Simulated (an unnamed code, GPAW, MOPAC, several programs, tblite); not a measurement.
Many methods on one cell: GeSnHH (chair-type functionalised monolayer)

GeSnHH as a chair-type functionalised monolayer, relaxed with r2SCAN in the unnamed code, was computed with several methods. In-plane lattice: a = 4.340 Å, b = 4.340 Å, γ = 120.0°; thickness between the outer nuclei 4.04 Å. Ge has 1 H at 1.54 Å and 3 Sn at 2.62 Å; Sn has 1 H at 1.72 Å and 3 Ge at 2.62 Å; H has 1 Ge at 1.54 Å; H has 1 Sn at 1.72 Å. (Calculated; spin-unpolarised; the phase may be known or hypothetical.)

```xyz
4
Lattice="4.3404 0.0000 0.0000 -2.1702 3.7589 0.0000 0.0000 0.0000 31.8663" Properties=species:S:1:pos:R:3 pbc="T T F"
Ge    0.0000    2.5059   10.3893
Sn    2.1702    1.2530    9.6102
H     0.0000    2.5059   11.9257
H     2.1702    1.2530    7.8893
```
Periodic in the plane only; c spans the vacuum.

Gaps and times are for a single point on this cell. Times are rough, from shared hosts (Arm Neoverse V2), and each method has its own mesh and cell size. A dagger marks a closed or tiny gap in a crystal that DFT finds insulating: a failure of the method or a wrong SCF state. PM6 (MOPAC), PM7 (MOPAC), GFN1-xTB (tblite), GFN2-xTB (tblite) treat a cluster of cells at its zone centre, which samples few k points: where these miss a band edge, the gap comes out too large for that reason alone. Gaps from k meshes are read at a limited set of points (mesh, symmetry points, PBE's band edges), so each method's own least gap may be somewhat smaller. xTB and the PM methods were fitted mostly to molecules, and can miss a solid's gap by electronvolts. Minimal bases can be far off for gaps. GLLB-SC's gap includes the derivative discontinuity. d marks a direct gap, i an indirect one (no mark: not told apart).

```tsv
method	kind	gap (eV)	atoms computed	processor time
PM6 (MOPAC)	semi-empirical	6.90	36	-
PM7 (MOPAC)	semi-empirical	6.82	36	-
GFN1-xTB (tblite)	tight binding	0.00†	36	-
GFN2-xTB (tblite)	tight binding	0.00†	36	-
PBE/single zeta (GPAW)	small basis	0.96 d	4	-
light PBE (260 eV and a coarse mesh)	light plane-wave	0.76 d	4	4.4 s
PBE	semilocal	0.78 d	4	23 s
GLLB-SC (GPAW)	model potential	1.32	4	-
r2SCAN	semilocal	1.06 d	4	53 s
```

Against r2SCAN (1.06 eV) and with closed or daggered gaps left aside, the nearest gap at the points sampled is that of PBE/single zeta (GPAW) (-0.10 eV) and the farthest that of PM6 (MOPAC) (+5.84 eV). r2SCAN is only a yardstick of convenience: semilocal gaps usually lie below measured ones, which GLLB-SC and hybrids aim to mend.

No spin-orbit coupling is included; it can move band edges with weight on the heavy atoms by tenths of an eV.
